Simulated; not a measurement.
**SbI3Cl8: a short molecular-dynamics run**

A trajectory of SbI3Cl8, a distorted structure with 12 atoms that was not relaxed first: 60 steps of 1 fs under a Langevin thermostat at 900 K.

All numbers below are computed with an electronic-structure code (DFT PBEsol, plane waves, PAW, scalar-relativistic, no spin polarisation).

### 1 The structure to begin with

The cell holds 12 atoms (Cl8I3Sb): a = 6.990 Å, b = 6.995 Å, c = 7.739 Å, α = 86.96°, β = 83.37°, γ = 81.95°.

Coordinates:

```xyz
12
Lattice="6.9898 -0.0236 -0.0295 1.0034 6.9217 0.0906 0.9263 0.1799 7.6816" Properties=species:S:1:pos:R:3 pbc="T T T"
Cl    4.5362    1.9901    7.0683
Cl    4.0050    5.0212    0.6379
Cl    6.5363    1.5316    3.7472
Cl    2.3382    5.6008    4.0250
Cl    6.1218    4.8194    3.5473
Cl    3.0418    2.0535    4.1052
Sb    7.8943    3.5477    4.1117
I     7.8114    0.1582    7.6319
I     5.0923    1.6409    1.2154
I     3.7620    5.7322    6.4519
Cl    1.5536    3.2951    1.5595
Cl    7.4405    4.0888    6.3172
```

### 2 The run

Input file input.yaml:

```yaml
crystal:
  lattice:
    - [6.989769, -0.023611, -0.029463]
    - [1.003418, 6.921706, 0.090596]
    - [0.926314, 0.179864, 7.681586]
  atoms:
    - { symbol: Cl, position: [0.489113, 0.26531, 0.918911] }
    - { symbol: Cl, position: [0.458793, 0.725012, 0.076246] }
    - { symbol: Cl, position: [0.840021, 0.211441, 0.48855] }
    - { symbol: Cl, position: [0.15194, 0.796296, 0.515166] }
    - { symbol: Cl, position: [0.716736, 0.686852, 0.456439] }
    - { symbol: Cl, position: [0.323872, 0.283943, 0.53231] }
    - { symbol: Sb, position: [0.986688, 0.502064, 0.533133] }
    - { symbol: I, position: [0.985341, 0.000294, 0.997312] }
    - { symbol: I, position: [0.673816, 0.235264, 0.158035] }
    - { symbol: I, position: [0.31207, 0.80761, 0.831591] }
    - { symbol: Cl, position: [0.128372, 0.471346, 0.197953] }
    - { symbol: Cl, position: [0.873779, 0.57242, 0.818977] }
kpoints:
  mp_grid: { grid: [2, 2, 2] }
magnetization:
  spin_polarized: false
scf:
  occupations: { method: fermi_dirac, width: 0.05 }
hamiltonian:
  pseudopotentials: { kind: paw }
  xc: pbesol
basis:
  ecutwfc: 420
md:
  timestep: 1.0
  n_steps: 60
  ensemble: nvt_langevin
  temperature: 900.0
  initial_velocities: maxwell_boltzmann
  seed: 673849
```

On the command line:

```console
$ dft run input.yaml --threads 2 --pin off --max-ram 2560MiB --backend cpu --events-out ev --progress --plain --runs-dir out
```

Before running it: what results should come out? Wanted: temperature, first and last step; temperature, second half; potential energy, second half; mean square displacement, second half.

As calculated:

| quantity | value |
| --- | --- |
| length | 60 steps of 1 fs |
| temperature, first and last step | 825 and 938 K |
| temperature, second half | mean 952 K, from 779 to 1142 K |
| potential energy, second half | -10 meV/atom from the start |
| mean square displacement, second half | Cl 0.105, I 0.023, Sb 0.015 Å² |

**Reading.** Against a set 900 K the second half averages 952 K, going from 862 to 938 K over that half. The farthest move is 0.74 Å against a mean nearest distance of 2.4 Å: a large displacement, and the run is too short to tell whether atoms leave their places. A run of 60 fs with 12 atoms shows the motion but fixes no equilibrium value. The k-mesh is coarse.

Run time: the run behind this (12 atoms in its input) took 4.5 min on 2 threads of Arm Neoverse V1, with a peak memory of 0.87 GiB. The host was shared, and the program was a development build.
